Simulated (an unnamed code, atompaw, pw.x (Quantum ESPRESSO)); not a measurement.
What a changed setting does to a pw.x run (sc Tc)

Potential: PAW, atompaw 4.2.0.5, PBEsol; core [Ar] 3d10, reference 4s2 4p6 4d5 5s2 5p0; waves: 4s (bound): rc 1.60 bohr; 5s (bound): rc 2.05 bohr; 4p (bound): rc 1.70 bohr; 5p (bound, empty): rc 2.05 bohr; 4d (bound): rc 1.65 bohr; 4d channel at 0.9 Ry: rc 1.65 bohr; local part: bessel scheme, radius 1.65 bohr; core correction: smooth core density matched at 1.95 bohr; augmentation: sinc compensation charge, radius 1.70 bohr; PAW radius 2.05 bohr; waves and projectors: custom rrkj vanderbiltortho.

The reference run (k-mesh 13³, cutoffs 85/850 Ry, Fermi–Dirac 0.01 Ry, mixing_beta 0.4, conv_thr 1e-9, no spin) gives 2.01 GPa at 15.726 Å³/atom, where all-electron LAPW gives -0.20 GPa. This run, with its own iteration cap, changes tot_charge to 3, a wrong or extreme entry chosen on purpose.

```
&control
  calculation='scf', prefix='x', pseudo_dir='./', outdir='./tmp', tstress=.true., disk_io='none'
/
&system
  ibrav=0, nat=1, ntyp=1, ecutwfc=85, ecutrho=850, nbnd=15,
  occupations='smearing', smearing='fd', degauss=0.01, tot_charge=3
/
&electrons
  conv_thr=1e-09, mixing_beta=0.4, electron_maxstep=70
/
ATOMIC_SPECIES
Tc 1.0 Tc.UPF
CELL_PARAMETERS angstrom
  2.50537510 0.00000000 0.00000000
  0.00000000 2.50537510 0.00000000
  0.00000000 0.00000000 2.50537510
ATOMIC_POSITIONS crystal
Tc 0.0000 0.0000 0.0000
K_POINTS automatic
13 13 13 0 0 0
```

```bash
pw.x < Tc.scf.in > Tc.scf.out
```

Question: How does the run end?

Answer: It converges in 14 iterations; the free energy moves by -55.44 eV/atom and the pressure by -718.21 GPa. The cell is charged against a uniform background, so energy and pressure depend on the zero of the potential and are not those of the crystal.

```
Message from routine setup:
     using ibrav=0 with symmetry is DISCOURAGED, use correct ibrav instead
     lattice parameter (alat)  =       4.7345  a.u.
     unit-cell volume          =     106.1243 (a.u.)^3
     number of electrons       =        12.00
     number of Kohn-Sham states=           15
     kinetic-energy cutoff     =      85.0000  Ry
     charge density cutoff     =     850.0000  Ry
     scf convergence threshold =      1.0E-09
     Exchange-correlation= SLA PW PSX PSC
     number of k points=    84  Fermi-Dirac smearing, width (Ry)=  0.0100
     iteration #  1     ecut=    85.00 Ry     beta= 0.40
     total energy              =    -395.18470993 Ry
     estimated scf accuracy    <       3.84979060 Ry
     iteration #  2     ecut=    85.00 Ry     beta= 0.40
     total energy              =    -395.68286956 Ry
     estimated scf accuracy    <       0.18951162 Ry
     iteration #  3     ecut=    85.00 Ry     beta= 0.40
     total energy              =    -395.78151022 Ry
     estimated scf accuracy    <       0.07626537 Ry
     [... 8 iterations left out ...]
     iteration # 12     ecut=    85.00 Ry     beta= 0.40
     total energy              =    -395.81546774 Ry
     estimated scf accuracy    <          3.0E-09 Ry
     iteration # 13     ecut=    85.00 Ry     beta= 0.40
     total energy              =    -395.81546774 Ry
     estimated scf accuracy    <          1.0E-09 Ry
     iteration # 14     ecut=    85.00 Ry     beta= 0.40
     the Fermi energy is    17.3477 ev
!    total energy              =    -395.81546774 Ry
     estimated scf accuracy    <          3.8E-10 Ry
     smearing contrib. (-TS)   =      -0.00747723 Ry
     convergence has been achieved in  14 iterations
          total   stress  (Ry/bohr**3)                   (kbar)     P=    -7162.04
     Message from routine punch:
     Nothing written, as per user request (disk_io='none')
```

The run took about 20 s on one core of a shared host (AMD EPYC 9R45 96-Core Processor, 96 threads, 376 GiB, load 32).

The version of Quantum ESPRESSO was 7.5.
